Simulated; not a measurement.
**HgSe: modes against the lattice constant**

All numbers below come from DFT LDA, scalar-relativistic, plane waves, PAW. Plane waves to 420 eV; Γ-centred k mesh 12×12×12; Fermi-Dirac smearing of 0.15 eV. No spin polarisation. Phonons by linear response, acoustic sum rule imposed.

The cell is fixed (symmetry leaves no force on the atoms) and stands under -0.3 GPa:
```cif
data_structure
_symmetry_space_group_name_H-M 'Pm-3m'
_symmetry_Int_Tables_number 221
_cell_length_a 3.4873
_cell_length_b 3.4873
_cell_length_c 3.4873
_cell_angle_alpha 90.000
_cell_angle_beta 90.000
_cell_angle_gamma 90.000
_cell_volume 42.41
loop_
_atom_site_label
_atom_site_type_symbol
_atom_site_symmetry_multiplicity
_atom_site_Wyckoff_symbol
_atom_site_fract_x
_atom_site_fract_y
_atom_site_fract_z
_atom_site_occupancy
Hg1 Hg 1 a 0.00000 0.00000 0.00000 1
Se1 Se 1 b 0.50000 0.50000 0.50000 1
```

The cell is the ideal cubic caesium chloride prototype; this isn't the usual structure of the compound. In a metal, frequencies and elastic constants depend on the k mesh and the smearing, soft modes and shear constants most. Spin–orbit coupling is left out, which matters for heavy elements. A semilocal functional can close a gap that the real compound has.

Question: How do the optical zone-centre modes (counted from the lowest optical one, degenerate ones once; i marks imaginary ones) of this metal change over a = 3.448 and 3.487 Å?

Answer:
| a (Å) | 3.448 | 3.487 |
| --- | --- | --- |
| pressure (GPa) | 2.5 | -0.3 |
| mode 1 (cm⁻¹) | 75 | 61 |

Timing: of two timed runs behind this (LDA phonon), the shorter needed 80 s of wall time and the longer 87 s, on one thread (processor not recorded). Launch command: `dft run input.yaml --threads 1 --pin off --max-ram 1228MiB --backend cpu --events-out ev --progress --plain --runs-dir out`. The program was a development build.
